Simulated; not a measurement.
**Mg3CdSe2O2 (P-4m2) at 2 levels of theory**

One geometry, relaxed with PBE; plane waves with PAW potentials, scalar-relativistic. No spin polarisation. Gaps are the least over mesh and band path; pressure is positive in compression.

```cif
data_structure
_symmetry_space_group_name_H-M 'P-4m2'
_symmetry_Int_Tables_number 115
_cell_length_a 3.8898
_cell_length_b 3.8898
_cell_length_c 9.8137
_cell_angle_alpha 90.000
_cell_angle_beta 90.000
_cell_angle_gamma 90.000
_cell_volume 148.49
loop_
_atom_site_label
_atom_site_type_symbol
_atom_site_symmetry_multiplicity
_atom_site_Wyckoff_symbol
_atom_site_fract_x
_atom_site_fract_y
_atom_site_fract_z
_atom_site_occupancy
Mg1 Mg 1 a 0.00000 0.00000 0.00000 1
Mg2 Mg 2 f 0.50000 0.50000 0.84751 1
Cd1 Cd 1 d 0.00000 0.00000 0.50000 1
Se1 Se 2 g 0.50000 0.00000 0.67989 1
O1 O 2 g 0.50000 0.00000 0.06235 1
```

```csv
level,cutoff (eV),k mesh,gap (eV),pressure (GPa)
PBE,420,8×8×4,1.11,0.0
```

Q: What comes out on the same cell with r2SCAN?

A:
```
 level  cutoff (eV)  k mesh  gap (eV)  pressure (GPa)
r2SCAN          500   8×8×4      1.69            -2.2
```

The cell was found from a proposed guess, not taken from experiment.

Wall-clock times with 8 atoms in the input, where recorded: PBE cell relaxation (2 runs), 29 s to 2.8 min each; PBE single point, 5.5 min; r2SCAN single point, 8.3 min. They ran on one thread of Arm Neoverse V1. This isn't a like-for-like benchmark. The hosts were shared, and the program was a development build.
